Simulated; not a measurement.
Input and command of a calculation (plane waves; scalar-relativistic PAW potentials unless the input names others):

```yaml
crystal:
  lattice:
    - [3.1455172623, 0.0, 0.0]
    - [-1.5727586312, 2.7240978572, 0.0]
    - [0.0, 0.0, 30.23079736]
  atoms:
    - { symbol: W, position: [0.3333333333, 0.6666666667, 0.2977096467] }
    - { symbol: S, position: [0.6666666667, 0.3333333333, 0.3495436088] }
    - { symbol: S, position: [0.6666666667, 0.3333333333, 0.2458756845] }
  periodic: [true, true, false]
basis:
  ecutwfc: "33.1 Ry"
kpoints:
  mp_grid: { grid: [12, 12, 1] }
hamiltonian:
  xc: pbesol
scf:
  occupations: { method: gaussian, width: 0.02 }
output:
  forces: true
  eigenvalues: true
  stress: true
```

```bash
dft run input.yaml --threads 4 --pin off --max-ram 11264MiB --backend cpu --events-out ev --progress --plain --runs-dir out
```

Abridged log:
```
Basis set: ecut = 450.34844237 eV, 5733 PW (Γ), exchange–correlation on 48×48×432 points (8 copies of the dense FFT grid, shifted against one another)
Bands: 17, of which v1, the nominal top of the filled ones, is band 13 counted from 1 (12 counted from 0)
Symmetry: 12 space group operations
k-points: 19 of 144 (time reversal used)
SCF iter   1: F=—  HF=-12029.063946 eV  |F-HF|=—  |Δ(HF+E_count)|=         —  Δρ=4.38e-3  dr2=1.17e-1  ethr=1.77e-3  ⟨swp⟩=16.4  Hψ=3400  notcnv=0
SCF iter   2: F=—  HF=-12029.116606 eV  |F-HF|=—  |Δ(HF+E_count)|=   5.27e-2  Δρ=6.41e-3  dr2=4.02e-1  ethr=4.52e-4  ⟨swp⟩=5.1  Hψ=1085  notcnv=0  recentre
SCF iter   3: F=—  HF=-12029.051518 eV  |F-HF|=—  |Δ(HF+E_count)|=   6.51e-2  Δρ=1.52e-3  dr2=4.07e-3  ethr=4.52e-4  ⟨swp⟩=3.9  Hψ=699  notcnv=0
SCF iter   4: F=—  HF=-12029.055171 eV  |F-HF|=—  |Δ(HF+E_count)|=   3.65e-3  Δρ=4.31e-4  dr2=3.22e-4  ethr=1.57e-5  ⟨swp⟩=4.1  Hψ=1043  notcnv=0
SCF iter   5: F=—  HF=-12029.055358 eV  |F-HF|=—  |Δ(HF+E_count)|=   1.87e-4  Δρ=1.70e-4  dr2=4.03e-5  ethr=1.24e-6  ⟨swp⟩=3.6  Hψ=687  notcnv=0
SCF iter   6: F=—  HF=-12029.055383 eV  |F-HF|=—  |Δ(HF+E_count)|=   2.55e-5  Δρ=4.97e-5  dr2=8.01e-6  ethr=1.55e-7  ⟨swp⟩=2.9  Hψ=674  notcnv=0
SCF iter   7: F=—  HF=-12029.055381 eV  |F-HF|=—  |Δ(HF+E_count)|=   2.17e-6  Δρ=1.68e-5  dr2=7.46e-7  ethr=3.08e-8  ⟨swp⟩=3.9  Hψ=717  notcnv=0
SCF iter   8: F=-12029.055381 eV  HF=-12029.055381 eV  |F-HF|=4.31e-8  |Δ(HF+E_count)|=   2.34e-7  Δρ=4.28e-6  dr2=5.46e-8  ethr=3.85e-10  ⟨swp⟩=9.6  Hψ=2550  notcnv=0
SCF 1 converged in 8 iterations: F = -12029.055381 eV  dr2 = 5.46e-8
SCF converged after 8 iterations
Free energy (F): -12029.055381 eV
Harris-Foulkes:  -12029.055381 eV  (|F-HF|=4.31e-8)
Internal energy: -12029.055381 eV  (E = F + TS)
E sigma→0 (E₀):  -12029.055381 eV
Fermi energy:    -4.770688 eV
--- Forces (eV/Å), atoms counted from 1 ---
  atom   1  W      0.00000000     0.00000000     0.00000000
  atom   2  S      0.00000000     0.00000000    -0.00196518
  atom   3  S      0.00000000     0.00000000     0.00196518
--- 2D stress c σ (N/m, compression-positive) ---
        0.004794       0.000000       0.000000
        0.000000       0.004794       0.000000
        0.000000       0.000000       0.000000
  P = ½ c Tr σ = 0.0048 N/m
```

Apart from outputs, empty bands and the relaxation, which only the reference makes, the input differs from a reference run on usual settings in basis.ecutwfc: 420 → "33.1 Ry". The reference, at the same geometry, ended its own course with largest force 0.002 eV/Å, gap on the mesh 1.94 eV. This run converged in 8 SCF iterations with an energy at zero smearing 0.25 meV/atom below the reference's, largest force 0.002 eV/Å, gap on the mesh 1.94 eV.

Time: 3 s on 4 threads of Intel(R) Xeon(R) Platinum 8259CL CPU @ 2.50GHz (Skylake/Cascade Lake) (shared host), peak memory 0.59 GiB.